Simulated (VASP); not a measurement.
Runs of VASP 6.6.1 on C3OH6. The cell holds a molecule in a box, 10 atoms: a = 14.736 Å, b = 15.236 Å, c = 15.736 Å, α = 90.00°, β = 90.00°, γ = 90.00°. 

| task | level | cell | atoms held fixed (from 0) | gap on the mesh (eV) | largest force (eV/Å) |
| --- | --- | --- | --- | --- | --- |
| single point | optB86b-vdW | as given | - | 3.76 | 0.09 |
| single point | PBE | as given | - | 3.74 | (a) |
| single point | rev-vdW-DF2 | as given | - | (b) | 0.12 |
| relaxation of the atoms | PBE+D3(BJ) | atoms relaxed | [0] | 3.74 | - |
| single point | PBE+D4 | as given | - | 3.74 | 0.05 |

Alike in all rows: potentials or basis VASP PAW PBE potentials, release 64 (C, O, H); no spin polarisation; k mesh 1 × 1 × 1; cutoff (eV) 400; smearing gaussian 0.01 eV.

Question: Fill in the values left out.

Answer: (a) 0.04; (b) 3.75.

Caveats: the standard files for N, O and F lose accuracy on very short bonds; the PAW data sets were made with another functional, which shifts forces and pressure a little (some runs).

Time and hardware: 5 timed runs behind this (inputs of 10 atoms) took 38 s to 10 min of wall time each (median 6.5 min), on 4 MPI ranks of Intel Xeon 6975P-C (Granite Rapids). The hosts were shared with other jobs, which can slow a run.
